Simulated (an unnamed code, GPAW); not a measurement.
# Geometry or basis: what sets the conductance of ethane-1,2-diamine between two Au chains, part 2 of 3

Wanted: T(E) of ethane-1,2-diamine between two Au chains at a relaxed geometry in two programs, beside the unrelaxed structure.

GPAW 26.7.0 and the unnamed code; unnamed-code plane waves; relaxation of the junction with the lead ends held (the session's first sound run).

So far. Step 2 (Relaxing the atoms): The relaxation lowered the energy of the cell by 1.29 eV.

## 3. Plane waves, PBE

A plane-wave run comes first: its basis does not favour the atoms, so it serves as the reference for the orbital bases.

This step: unnamed-code plane waves; Landauer transmission by layers, zero bias (unnamed code).

Input file input.yaml:

```yaml
crystal:
  lattice:
    - [9.0599699127, 0.0, 0.0]
    - [0.0, 9.0, 0.0]
    - [0.0, 0.0, 35.9293290051]
  atoms:
    - { symbol: Au, position: [0.5, 0.5, 0.0361821397] }
    - { symbol: Au, position: [0.5, 0.5, 0.108546419] }
    - { symbol: Au, position: [0.5, 0.5, 0.1809106983] }
    - { symbol: Au, position: [0.5, 0.5, 0.2532749776] }
    - { symbol: Au, position: [0.6142657586, 0.501610514, 0.321102959] }
    - { symbol: Au, position: [0.5294929064, 0.4901899032, 0.3889473497] }
    - { symbol: "N", position: [0.4512029598, 0.4760055686, 0.4483859343] }
    - { symbol: H, position: [0.369200419, 0.5542579671, 0.4491403413] }
    - { symbol: H, position: [0.3999312444, 0.3746445212, 0.4488897214] }
    - { symbol: H, position: [0.6038237473, 0.6011792625, 0.4791504821] }
    - { symbol: H, position: [0.6363164527, 0.4075147593, 0.4789452158] }
    - { symbol: C, position: [0.5494964107, 0.4923154856, 0.4812849943] }
    - { symbol: C, position: [0.4684414352, 0.4778938276, 0.5189953869] }
    - { symbol: H, position: [0.3806861369, 0.5616923742, 0.521162389] }
    - { symbol: H, position: [0.4152506931, 0.3685544193, 0.5212394151] }
    - { symbol: H, position: [0.6487818024, 0.4185707193, 0.5514553533] }
    - { symbol: H, position: [0.6157673729, 0.597712954, 0.5515955826] }
    - { symbol: "N", position: [0.5658407771, 0.4957262297, 0.5520143588] }
    - { symbol: Au, position: [0.4844150135, 0.4793411042, 0.6111134171] }
    - { symbol: Au, position: [0.3972332246, 0.4562996574, 0.678588785] }
    - { symbol: Au, position: [0.5, 0.5, 0.7467250224] }
    - { symbol: Au, position: [0.5, 0.5, 0.8190893017] }
    - { symbol: Au, position: [0.5, 0.5, 0.891453581] }
    - { symbol: Au, position: [0.5, 0.5, 0.9638178603] }
kpoints:
  mp_grid: { grid: [1, 1, 2] }
hamiltonian:
  xc: pbe
scf:
  occupations: { method: fermi_dirac, width: 0.1 }
output:
  transmission:
    leads: [[0, 1]]
    e_range: [-2, 2]
    de: 0.025
    kmesh: [1, 1]
    reduced_basis: true
  write_potential: true
  write_density: true
  volumetric_format: npy
```

Started as:

```
$ dft run input.yaml --threads 4 --pin off --max-ram 8192MiB --backend cpu --events-out ev --progress --plain --runs-dir out
```

Numbers of over 12 decimals in the logs are rounded to 6 here.

The log of the run:

```text
[...]
Crystal: 24 atoms, lattice volume = 2929.668 Å³
Basis set: ecut = 420 eV, 57221 PW (Γ)
Bands: 153, of which v1, the nominal top of the filled ones, is band 127 counted from 1 (126 counted from 0)
Symmetry: 1 space group operations
[...]
k-points: 2
[...]
SCF iter   1: F=—  HF=-159175.269635 eV  |F-HF|=—  |Δ(HF+E_count)|=         —  Δρ=3.77e-3  dr2=4.27e0  ethr=1.77e-3  ⟨swp⟩=8.5  Hψ=1378  notcnv=0  defer=5
[...]
SCF iter  12: F=-159174.675504 eV  HF=-159174.675504 eV  |F-HF|=3.00e-8  |Δ(HF+E_count)|=   9.74e-8  Δρ=8.28e-7  dr2=4.83e-8  ethr=3.94e-11  ⟨swp⟩=16.5  Hψ=1667  notcnv=0
SCF 1 converged in 12 iterations: F = -159174.675504 eV  dr2 = 4.83e-8
[...]
transmission: 46 of 276 steps passed
transmission: 92 of 276 steps passed
[...]
transmission: 276 of 276 steps passed
WARN: The output density's exchange-correlation potential varies sharply where the density is thin. Do not read a vacuum level from v_tot or v_xc, or from such a field of the output density. On a cell that repeats whose density bears no net charge and no dipole along the vacuum's axis use v_es (v_loc + v_h of the components); under efield.dipole_correction with no amplitude use v_es + v_field, which holds any externa [...]
SCF converged after 12 iterations
Free energy (F): -159174.675504 eV
[...]
Internal energy: -159174.311029 eV  (E = F + TS)
E sigma→0 (E₀):  -159174.493266 eV
Entropy (-TS):   -0.364474 eV (-15.186 meV/atom)
Fermi energy:    -3.542765 eV
[...]
--- Band table (eV) ---
  k-point 0: bands = [... 123 lower, -3.9492, -3.8120, -3.7688, -3.7474, -3.4575, -2.7624, -1.9078, -1.3512, ... 22 higher]
  k-point 1: bands = [... 123 lower, -3.9372, -3.8097, -3.7701, -3.7474, -3.4804, -2.7204, -1.9787, -1.3516, ... 22 higher]
--- Transmission ---
  basis      : 721 plane waves across, 46 finite elements along
  points     : 1, standing for a mesh of 1 x 1
  filling    : by the input's occupations and mesh, since the crystals that have channels conduct as metals do. If one of these is a semiconductor, that mesh has misplaced its level
  energies   : 161 from -2.000000 to 2.000000 eV about the Fermi level, 0.025000 eV apart; the leads are filled to 0.000000 eV, and channels, transmission and decay are at 0.000000 eV
  crystal 0  : Au1, at the sites [0, 1], period 2.6000 Å, over 20.80 Å; its Hamiltonian steps by up to 28.4 meV: too much for a lead, lay more layers or, if its atoms are ordered, name the step of that order
    offset         : up to 0.0000 Å between an atom of the period and one for which it stands
    filled         : 104.0 meV over the level at which it is neutral
    channels       : 1.000000e0 a spin
    conductance    : 9.7027e13 S/m² at 300 K; may be off by some 0.0 % by where its bands' edges are placed, 71.3 % from the distance to neutral
  junction   : crystal 0 to crystal 0, 0.70 to 34.03 Å
    transmission   : 3.909999e-3 a spin
    error estimate : 1.181462e-7 a spin from the reduction of the transverse basis, at the most 1.210881e-4 at -1.400000 eV
    conductance    : 3.7301e11 S/m² at 300 K (3.7347e11 on every other energy)
    error estimate : 0.1 % from the energy spacing and 0.0 % from band edges of the leads and from resonances (wavevectors taken as independent; lower de), 0.0 % from the reduction of the transverse basis, 2.5 % from the steps of its leads' Hamiltonians or their offsets (lay more layers), 10.1 % from the distance to neutral
    resistance     : 2.6706e0 Ω µm² beyond half of each lead's own
```

Elapsed: 4.2 min, on 4 threads of Arm Neoverse N1, shared host; peak memory 4.2 GiB.

Numbers from this step:

| Quantity | Value |
| --- | --- |
| free energy | -159174.6755 eV |
| lead level | 0 eV from the Fermi level |
| transmission at the Fermi level (one spin) | 0.003910 |
| open channels of the lead at the Fermi level (one spin) | 1 |
| step of the potential along the lead | 28.4 meV |
| offset of the lead | 0 Å |
| filling of the lead less its bulk value, in size | 104 meV |
| conductance | 0.003926 G₀ |

One spin. Transmission, zone mean against energy, zero at the Fermi level:

```tsv
energy (eV)	transmission, zone mean
-2.000	0.0643
-1.800	0.0593
-1.675	0.0939
-1.600	0.00978
-1.400	0.164
-1.200	0.00706
-1.075	0.0997
-1.000	0.0373
-0.800	0.00945
-0.600	0.00584
-0.400	0.00459
-0.200	0.00566
0.000	0.00391
0.200	0.00384
0.400	0.00421
0.600	0.00502
0.800	0.00639
1.000	0.00860
1.200	0.0120
1.400	0.0171
1.600	0.0237
1.800	0.0285
1.825	0.0286
2.000	0.0210
```

One spin. Table of open channels, zone mean by energy, zero at the Fermi level:

```tsv
energy (eV)	open channels, zone mean
-2.000	3
-1.800	3
-1.600	3
-1.400	5
-1.200	5
-1.000	6
-0.800	4
-0.600	4
-0.400	4
-0.200	3
0.000	1
0.200	1
0.400	1
0.600	1
0.800	1
1.000	1
1.200	1
1.400	1
1.600	1
1.800	1
2.000	1
```

Crystal 0, spin -, k parallel (0, 0); distinct values, listed up to 1.5 1/Å. Table of Im kz of the slowest decaying states by energy, zero at the Fermi level:

```tsv
energy (eV)	decay 1 (Å⁻¹)	decay 2 (Å⁻¹)	decay 3 (Å⁻¹)	decay 4 (Å⁻¹)
-2.000	0.621	0.704	0.705	1.45
-1.800	0.551	0.575	0.576	1.43
-1.600	0.377	0.378	0.467	1.41
-1.400	0.360	1.40	1.40	1.40
-1.200	0.200	1.38	1.38	1.38
-1.000	1.36	1.36	1.36	1.47
-0.800	0.356	0.356	1.34	1.34
-0.600	0.535	0.535	1.32	1.32
-0.400	0.646	0.646	1.30	1.30
-0.200	0.108	0.728	1.28	1.28
0.000	0.123	0.125	0.254	0.792
0.200	0.198	0.198	0.342	0.844
0.400	0.245	0.245	0.410	0.889
0.600	0.279	0.280	0.465	0.926
0.800	0.306	0.306	0.511	0.959
1.000	0.327	0.327	0.550	0.988
1.200	0.342	0.343	0.584	1.01
1.400	0.354	0.355	0.614	1.04
1.600	0.363	0.363	0.640	1.06
1.800	0.367	0.368	0.663	1.05
2.000	0.369	0.369	0.683	1.02
```

Crystal 0, spin -, k parallel (0, 0). Table of Re kz of states that move upwards by energy, zero at the Fermi level:

```tsv
energy (eV)	channel 1 (Å⁻¹)	channel 2 (Å⁻¹)	channel 3 (Å⁻¹)	channel 4 (Å⁻¹)	channel 5 (Å⁻¹)	channel 6 (Å⁻¹)
-2.000	-0.692	-0.691	0.643	-	-	-
-1.800	-0.628	-0.627	0.671	-	-	-
-1.600	-0.568	-0.567	0.700	-	-	-
-1.400	-0.510	-0.509	0.289	0.290	0.732	-
-1.200	-0.453	-0.452	0.616	0.616	0.766	-
-1.000	-0.396	-0.396	0.227	0.806	0.936	0.937
-0.800	-0.338	-0.337	0.378	0.854	-	-
-0.600	-0.276	-0.275	0.481	0.917	-	-
-0.400	-0.205	-0.204	0.561	1.01	-	-
-0.200	-0.108	-0.106	0.624	-	-	-
0.000	0.674	-	-	-	-	-
0.200	0.715	-	-	-	-	-
0.400	0.749	-	-	-	-	-
0.600	0.778	-	-	-	-	-
0.800	0.805	-	-	-	-	-
1.000	0.829	-	-	-	-	-
1.200	0.851	-	-	-	-	-
1.400	0.873	-	-	-	-	-
1.600	0.893	-	-	-	-	-
1.800	0.912	-	-	-	-	-
2.000	0.932	-	-	-	-	-
```

The electrostatic potential energy of an electron (with the applied field's), less the Fermi level, planar mean oscillates, so the rows of the table below give means over windows of 2 Å about each position, cut where the curve ends. Its first 14 maxima inside the range that stand out by 2 % of the span (Å: eV): 2.7: 6.03, 5.2: 5.98, 7.8: 5.88, 10.2: 5.40, 12.7: 4.97, 15.1: 3.78, 16.7: 2.37, 18.0: 2.56, 19.2: 2.38, 20.8: 3.77, 23.2: 4.95, 25.7: 5.40, 28.1: 5.88, 30.8: 5.98. Its first 14 minima: 1.3: 4.43, 3.8: 4.41, 6.5: 4.36, 9.2: 4.10, 11.5: 3.72, 14.0: 2.88, 16.1: 1.72, 17.3: 1.43, 18.6: 1.44, 19.8: 1.71, 21.9: 2.87, 24.4: 3.71, 26.8: 4.10, 29.4: 4.36.

The electrostatic potential energy of an electron (with the applied field's), less the Fermi level, planar mean by z; means over each step:

```tsv
z (Å)	electrostatic potential energy of an electron (with the applied field's), less the Fermi level, planar mean (eV)
0	5.47
2	5.28
4	5.00
6	5.10
8	5.26
10	4.80
12	4.30
14	3.46
16	2.61
18	1.92
20	2.66
22	3.48
24	4.27
26	4.80
28	5.29
30	5.14
32	5.00
34	5.24
```

The valence density, planar mean oscillates, so the rows of the table below give means over windows of 1 Å about each position, cut where the curve ends. Its first 14 maxima inside the range that stand out by 2 % of the span (Å: e/Å³): 1.3: 0.210, 3.8: 0.208, 6.5: 0.210, 9.2: 0.208, 11.5: 0.211, 14.0: 0.208, 16.1: 0.0847, 17.2: 0.0693, 18.8: 0.0694, 19.8: 0.0848, 22.0: 0.208, 24.4: 0.211, 26.8: 0.208, 29.4: 0.210. Its first 14 minima: 2.7: 0.0153, 5.2: 0.0149, 7.8: 0.0155, 10.3: 0.0179, 12.7: 0.0202, 15.2: 0.0183, 16.7: 0.0543, 18.0: 0.0392, 19.2: 0.0537, 20.8: 0.0188, 23.2: 0.0206, 25.6: 0.0176, 28.1: 0.0155, 30.8: 0.0149.

Table of valence density, planar mean by z; means over each step:

```tsv
z (Å)	valence density, planar mean (e/Å³)
0	0.0227
1	0.145
2	0.0751
3	0.0462
4	0.165
5	0.0283
6	0.111
7	0.111
8	0.0287
9	0.166
10	0.0477
11	0.105
12	0.119
13	0.0414
14	0.170
15	0.0355
16	0.0661
17	0.0619
18	0.0470
19	0.0619
20	0.0640
21	0.0421
22	0.169
23	0.0361
24	0.134
25	0.0903
26	0.0564
27	0.161
28	0.0248
29	0.124
30	0.0984
31	0.0326
32	0.169
33	0.0383
34	0.0876
35	0.134
```

The largest of the program's own error estimates on the conductance is 10 %. T at the Fermi level is 0.00391; the potential still steps by 28.4 meV from one lead period to the next, more than the program accepts for a lead, so the cell is too short for a firm reference, and the program's own error estimates apply.

## 4. GPAW, dzp

The script solves lead and junction separately, takes H and S in the orbital basis, and joins semi-infinite leads through their self-energies; the dzp basis is the working standard.

This step: GPAW LCAO, PAW setups; Landauer transmission from Green's functions with principal layers (ASE), zero bias (GPAW 26.7.0).

Input file run.py:

```python
import json
import numpy as np
from ase import Atoms
from ase.transport.calculators import TransportCalculator
from gpaw import GPAW, FermiDirac
from gpaw.lcao.tools import get_lcao_hamiltonian
from scipy.linalg import eigh

# The junction with lead layers at both ends, along the third cell vector
device = Atoms(
    ['Au', 'Au', 'Au', 'Au', 'Au', 'Au', 'N', 'H', 'H', 'H', 'H', 'C', 'C', 'H', 'H', 'H', 'H', 'N', 'Au', 'Au', 'Au', 'Au', 'Au', 'Au'],
    positions=[
        [4.52998, 4.50000, 1.30000],
        [4.52998, 4.50000, 3.90000],
        [4.52998, 4.50000, 6.50000],
        [4.52998, 4.50000, 9.10000],
        [5.56523, 4.51449, 11.53701],
        [4.79719, 4.41171, 13.97462],
        [4.08789, 4.28405, 16.11021],
        [3.34494, 4.98832, 16.13731],
        [3.62337, 3.37180, 16.12831],
        [5.47062, 5.41061, 17.21556],
        [5.76501, 3.66763, 17.20818],
        [4.97842, 4.43084, 17.29225],
        [4.24407, 4.30104, 18.64716],
        [3.44900, 5.05523, 18.72501],
        [3.76216, 3.31699, 18.72778],
        [5.87794, 3.76714, 19.81342],
        [5.57883, 5.37942, 19.81846],
        [5.12650, 4.46154, 19.83351],
        [4.38879, 4.31407, 21.95690],
        [3.59892, 4.10670, 24.38124],
        [4.52998, 4.50000, 26.82933],
        [4.52998, 4.50000, 29.42933],
        [4.52998, 4.50000, 32.02933],
        [4.52998, 4.50000, 34.62933]],
    cell=[[9.05997, 0.0, 0.0], [0.0, 9.0, 0.0], [0.0, 0.0, 35.92933]],
    pbc=True)

# One principal layer of the lead: the first 3 atoms of the device
lead = Atoms(
    ['Au', 'Au', 'Au'],
    positions=[
        [4.52998, 4.50000, 1.30000],
        [4.52998, 4.50000, 3.90000],
        [4.52998, 4.50000, 6.50000]],
    cell=[[9.05997, 0.0, 0.0], [0.0, 9.0, 0.0], [0.0, 0.0, 7.8]],
    pbc=True)

settings = dict(mode='lcao', basis='dzp', xc='PBE', h=0.18,
                occupations=FermiDirac(0.1), maxiter=250,
                mixer=dict(beta=0.1, nmaxold=8, weight=100.0),
                convergence=dict(density=0.0001))
energies = np.arange(-2, 2 + 1e-9, 0.025)
eta = 0.0001
n1, n2 = 1, 1
# k and -k transmit alike, so half of the mesh across the current serves
mesh = [(i, j) for i in range(n1) for j in range(n2) if (i, j) <= (-i % n1, -j % n2)]
weights = np.array([1 if (i, j) == (-i % n1, -j % n2) else 2 for i, j in mesh]) / (n1 * n2)

# [... helper functions left out ...]
fermi_lead = ground_state(lead, (1, 1, 15), 'lead.txt')
fermi_device = ground_state(device, (1, 1, 2), 'device.txt')
# [... loop over the mesh left out, but for ...]
        # Shift the lead onto the potential of the device's first layer
        shift = ((H[:, 0, 0] - H0[:, 0, 0]) / S0[0, 0]).real.mean()
# [...]
kT = 8.617333e-5 * 300
bias = [0.1, 0.2, 0.5, 1.0, 1.5, 2.0]
# [... integrals and printing left out ...]
```

Started as:

```
$ OMP_NUM_THREADS=1 OPENBLAS_NUM_THREADS=1 python run.py
```

The log of the run:

```text
basis functions: device 272, principal layer 45
Fermi level: lead -4.6539 eV, device -3.7132 eV; lead shifted by -0.0120 eV
largest coupling past the next layer 2.46e-07 eV, largest misfit of the first layer 0.125 eV
  E-E_F (eV)   T (one spin)  [channel counts left out]
    -2.000    5.1953e-02
    -1.975    5.0310e-02
    -1.950    4.8767e-02
    -1.925    4.7497e-02
    -1.900    4.6632e-02
    -1.875    4.6314e-02
    -1.850    4.6726e-02
    -1.825    4.8061e-02
    -1.800    4.9820e-02
    -1.775    4.7109e-02
    -1.750    3.3281e-02
    -1.725    2.5913e-02
    -1.700    2.6463e-02
    -1.675    2.8735e-02
    -1.650    3.1379e-02
    -1.625    3.4299e-02
[...]
1.825    1.0076e-01
     1.850    1.0577e-01
     1.875    1.1089e-01
     1.900    1.1610e-01
     1.925    1.2139e-01
     1.950    1.2673e-01
     1.975    1.3210e-01
     2.000    1.3746e-01
conductance at 300 K: 0.0053405 G0 a cell; thermopower 0.4904 uV/K
current from the zero-bias T(E) at 0.1 V: 0.041534 uA
current from the zero-bias T(E) at 0.2 V: 0.084414 uA
current from the zero-bias T(E) at 0.5 V: 0.23371 uA
current from the zero-bias T(E) at 1.0 V: 0.47911 uA
current from the zero-bias T(E) at 1.5 V: 0.78035 uA
current from the zero-bias T(E) at 2.0 V: 1.2036 uA
```

Numbers from this step:

* conductance: 0.005340 G₀
* largest coupling past the next principal layer: 2.46e-7 eV
* largest misfit of the first principal layer: 0.1249 eV
* shift that aligns the lead: -0.01200 eV
* basis functions of the junction: 272
* basis functions of a principal layer: 45
* transmission at the Fermi level (one spin): 0.005305

One spin. The transmission, zone mean by energy, zero at the Fermi level:

```tsv
energy (eV)	transmission, zone mean
-2.000	0.0520
-1.900	0.0466
-1.800	0.0498
-1.700	0.0265
-1.600	0.0376
-1.500	0.0482
-1.400	0.00819
-1.300	0.196
-1.275	0.256
-1.200	0.0159
-1.100	0.0109
-1.000	0.0100
-0.900	0.00763
-0.800	0.00532
-0.700	0.00659
-0.600	0.00616
-0.500	0.00586
-0.400	0.00561
-0.300	0.00536
-0.200	0.00826
-0.100	0.00524
0.000	0.00530
0.100	0.00547
0.200	0.00579
0.300	0.00626
0.400	0.00691
0.500	0.00776
0.600	0.00886
0.700	0.0103
0.800	0.0117
0.900	0.0144
1.000	0.0173
1.100	0.0211
1.200	0.0259
1.300	0.0321
1.400	0.0401
1.500	0.0501
1.600	0.0626
1.700	0.0779
1.800	0.0959
1.900	0.116
2.000	0.137
```

Not self-consistent under bias; the bias window is split evenly. The current through one cell, from the zero-bias transmission by bias:

```tsv
bias (V)	current through one cell, from the zero-bias transmission (μA)
0.100	0.0415
0.200	0.0844
0.500	0.234
1.000	0.479
1.500	0.780
2.000	1.20
```

Transmission of the three most open eigenchannels against energy, zero at the Fermi level:

```tsv
energy (eV)	channel 1	channel 2	channel 3
-2.000	0.0519	1.4e-5	9.0e-6
-1.900	0.0466	5.9e-6	4.3e-6
-1.800	0.0498	4.9e-5	1.5e-6
-1.700	0.0265	8.3e-6	1.3e-6
-1.600	0.0375	1.6e-5	3.6e-6
-1.500	0.0482	8.3e-6	3.7e-6
-1.400	0.00634	0.00184	3.7e-8
-1.300	0.196	1.2e-4	4.2e-7
-1.200	0.0159	5.1e-5	6.5e-7
-1.100	0.0108	1.2e-4	3.4e-5
-1.000	0.00996	3.5e-5	2.3e-5
-0.900	0.00761	1.3e-5	8.9e-6
-0.800	0.00530	8.1e-6	3.5e-6
-0.700	0.00658	3.7e-6	9.0e-7
-0.600	0.00616	1.9e-6	5.2e-7
-0.500	0.00586	1.0e-6	3.4e-7
-0.400	0.00561	6.2e-7	2.3e-7
-0.300	0.00535	4.4e-7	1.6e-7
-0.200	0.00826	7.9e-8	1.7e-9
-0.100	0.00524	0	0
0.000	0.00530	0	0
0.100	0.00547	0	0
0.200	0.00579	0	0
0.300	0.00626	0	0
0.400	0.00691	0	0
0.500	0.00776	0	0
0.600	0.00886	0	0
0.700	0.0103	0	0
0.800	0.0117	0	0
0.900	0.0144	0	0
1.000	0.0173	0	0
1.100	0.0211	0	0
1.200	0.0259	0	0
1.300	0.0321	0	0
1.400	0.0401	0	0
1.500	0.0501	0	0
1.600	0.0626	0	0
1.700	0.0779	0	0
1.800	0.0959	0	0
1.900	0.116	0	0
2.000	0.137	0	0
```

At the Fermi level T is 0.00530 against 0.00391 in plane waves. Couplings past the next layer reach 2.5e-7 eV, small enough to drop; the matrix elements of the cell's first layer differ from the bulk lead's by up to 0.12 eV. That layer keeps its own values in the calculation, and only beyond it is the lead taken as perfect. The Fermi levels of lead and junction count from different zeros of potential, one for each periodic cell; with both set to zero, the small remaining shift is what aligns them. Without spin-orbit coupling, which is large for these atoms, channel counts and T are those of the scalar-relativistic bands. By hand: G = 0.005340 × 77.48 μS = 0.414 μS, a resistance of 2417 kΩ; at 0.1 V a linear junction would pass 0.0414 μA, and the integral over the bias window gives 0.0415 μA.

## 5. Single-zeta polarised basis

One radial function a shell plus polarisation makes the matrices smaller; the question is what that costs.

run.py: that of step 4 with these lines changed.

```diff
@@ -49,3 +49,3 @@
 
-settings = dict(mode='lcao', basis='dzp', xc='PBE', h=0.18,
+settings = dict(mode='lcao', basis='szp(dzp)', xc='PBE', h=0.18,
                 occupations=FermiDirac(0.1), maxiter=250,
```

The log of the run:

```text
basis functions: device 176, principal layer 27
Fermi level: lead -4.4924 eV, device -3.5476 eV; lead shifted by -0.0111 eV
largest coupling past the next layer 2.47e-07 eV, largest misfit of the first layer 0.119 eV
  E-E_F (eV)   T (one spin)  [channel counts left out]
    -2.000    4.3732e-02
    -1.975    4.1914e-02
    -1.950    4.0192e-02
[...]
1.975    1.9354e-01
     2.000    2.0013e-01
conductance at 300 K: 0.005194 G0 a cell; thermopower -3.856 uV/K
current from the zero-bias T(E) at 0.1 V: 0.040557 uA
current from the zero-bias T(E) at 0.2 V: 0.083482 uA
current from the zero-bias T(E) at 0.5 V: 0.22946 uA
current from the zero-bias T(E) at 1.0 V: 0.48285 uA
current from the zero-bias T(E) at 1.5 V: 0.82802 uA
current from the zero-bias T(E) at 2.0 V: 1.3643 uA
```

This step gave:

- conductance: 0.005194 G₀
- largest coupling past the next principal layer: 2.47e-7 eV
- largest misfit of the first principal layer: 0.1190 eV
- shift that aligns the lead: -0.01108 eV
- basis functions of the junction: 176
- basis functions of a principal layer: 27
- transmission at the Fermi level (one spin): 0.005129

The conductance, 0.00519 G₀, lies 2.7 % below that of the dzp run.

(Part 2 of 3 ends here.)

[Logs are printed without paths, hosts, clocks, repeated set-up lines and the standing remarks that a program may print on its own settings, such as how far it seeks lower states.]

[Hosts, paths, dates, database ids (printed as entryN), source tags and the programs' standing remarks are cut or masked in the printed files.]
